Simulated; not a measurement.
Free-standing sheet of ZnSe (a trial structure of the antiPbO type), relaxed with PBE+D3(BJ):

```
Zn Se
1.0
     4.02737    0.00000    0.00000
     0.00000    4.02737    0.00000
     0.00000    0.00000   30.00000
Zn Se
2 2
Direct
  0.00000 0.00000 0.50000
  0.50000 0.50000 0.50000
  0.00000 0.50000 0.55044
  0.50000 0.00000 0.44956
```

Theory: DFT PBE+D3(BJ), scalar-relativistic, plane waves, PAW. Settings: cutoff 420 eV, Γ-centred mesh 8×8×1 on the computed 4-atom cell, Gaussian smearing of 0.02 eV; no spin polarisation. The sheet is isolated along c (Coulomb cut-off).

For this level, the band gap on the sampled k points is 2.33 eV and the least direct gap is 2.33 eV (the gap is direct). The ionisation potential from the Kohn-Sham band edge is 5.90 eV and the electron affinity from the Kohn-Sham band edge is 3.57 eV.

Q: What does r2SCAN give at the same atoms (8×8×1 mesh, 500 eV)?

A: Band gap on the sampled k points 2.82 eV; least direct gap 2.82 eV (the gap is direct); ionisation potential from the Kohn-Sham band edge 6.23 eV; electron affinity from the Kohn-Sham band edge 3.41 eV.

Cost: 2 runs of about 2.8 core-minutes in all, on Arm Neoverse V2 (shared hosts).